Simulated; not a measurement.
An input for a plane-wave PAW code:

```yaml
crystal:
  lattice:
    - [0.0, 3.111, 3.111]
    - [3.111, 0.0, 3.111]
    - [3.111, 3.111, 0.0]
  atoms:
    - { symbol: Lu, position: [0.5, 0.5, 0.5] }
    - { symbol: Bi, position: [0.0, 0.0, 0.0] }
basis:
  ecutwfc: 420
  ecutrho_ratio: 4
kpoints:
  mp_grid: { grid: [10, 10, 10] }
hamiltonian:
  xc: pbe
scf:
  occupations: { method: gaussian, width: 0.05 }
output:
  forces: true
  stress: true
  eigenvalues: true
```

Launched as:
```sh
dft run input.yaml --threads 2 --pin off --max-ram 2662MiB --backend cpu --events-out ev --progress --plain --runs-dir out
```

The cell was built from a prototype; rock salt is the usual structure of such lanthanide and actinide compounds.

What the program printed, in part:

```
Pseudopotentials: kind: paw
Pseudopotential: Lu, paw, valence charge 25, recommended cutoff 420 eV (normal), Lu.paw
Pseudopotential: Bi, paw, valence charge 15, recommended cutoff 420 eV (normal), Bi.paw
Crystal: 2 atoms, lattice volume = 60.219 Å³
Basis set: ecut = 420 eV, 1243 PW (Γ), exchange–correlation on 60×60×60 points (8 copies of the dense FFT grid, shifted against one another)
Bands: 24, of which v1, the nominal top of the filled ones, is band 20 counted from 1 (19 counted from 0)
Symmetry: 48 space group operations
Space group: Fm-3m (ITA 225), of the structure as read, at distance tolerance 3.9e-5 Å
k-points: 47 of 1000
Initial density: superposition of atomic densities (neutral atoms: chi_scale 0, normalization atom), corrected by the library's trained network
Initial wavefunctions: pseudopotential atomic-orbital guess
Functional: x = pbe(κ = 0.804, μ = 0.21951), c = pbe(β = 0.06672)
```

```
SCF iter   1: F=—  HF=-27130.407042 eV  |F-HF|=—  |Δ(HF+E_count)|=         —  Δρ=1.44e-3  dr2=1.57e-3  ethr=1.77e-3  ⟨swp⟩=5.1  Hψ=5393  notcnv=0
SCF iter   2: F=—  HF=-27130.403963 eV  |F-HF|=—  |Δ(HF+E_count)|=   3.08e-3  Δρ=5.86e-4  dr2=1.89e-4  ethr=3.93e-6  ⟨swp⟩=3.1  Hψ=3209  notcnv=0
SCF iter   3: F=—  HF=-27130.404071 eV  |F-HF|=—  |Δ(HF+E_count)|=   1.08e-4  Δρ=4.03e-4  dr2=7.01e-5  ethr=4.72e-7  ⟨swp⟩=2.9  Hψ=2482  notcnv=0
SCF iter   4: F=—  HF=-27130.404011 eV  |F-HF|=—  |Δ(HF+E_count)|=   5.93e-5  Δρ=1.20e-4  dr2=5.22e-6  ethr=1.75e-7  ⟨swp⟩=2.6  Hψ=2287  notcnv=0
SCF iter   5: F=—  HF=-27130.404015 eV  |F-HF|=—  |Δ(HF+E_count)|=   3.63e-6  Δρ=2.99e-5  dr2=3.17e-7  ethr=1.31e-8  ⟨swp⟩=2.2  Hψ=2068  notcnv=0
SCF iter   6: F=—  HF=-27130.404015 eV  |F-HF|=—  |Δ(HF+E_count)|=   2.25e-7  Δρ=7.50e-6  dr2=5.55e-8  ethr=2.50e-10  ⟨swp⟩=9.5  Hψ=7564  notcnv=0
SCF iter   7: F=-27130.404015 eV  HF=-27130.404015 eV  |F-HF|=1.11e-8  |Δ(HF+E_count)|=   5.32e-8  Δρ=1.47e-6  dr2=8.67e-10  ethr=1.39e-10  ⟨swp⟩=6.5  Hψ=5548  notcnv=0
```

```
SCF 1 converged in 7 iterations: F = -27130.404015 eV  dr2 = 8.67e-10
SCF converged after 7 iterations
Free energy (F): -27130.404015 eV
E sigma→0 (E₀):  -27130.403590 eV
Entropy (-TS):   -0.000851 eV (-0.425 meV/atom)
Fermi energy:    12.706440 eV
--- Forces (eV/Å), atoms counted from 1 ---
  atom   1  Lu     0.00000000     0.00000000     0.00000000
  atom   2  Bi     0.00000000     0.00000000     0.00000000
--- Stress (GPa, compression-positive) ---
        0.287405       0.000000       0.000000
        0.000000       0.287405       0.000000
        0.000000       0.000000       0.287405
  P = ⅓ Tr σ = 0.2874 GPa (2.874 kbar)
```

In short (PBE): pressure 0.3 GPa, gap on the mesh zero (metallic).

Cost: 2.2 s on 2 threads of Arm Neoverse V2, on a shared host, peak memory 0.37 GiB.

Total energies depend on the potentials used, so only differences within one code and one set of settings carry meaning.

These numbers lack spin–orbit coupling.
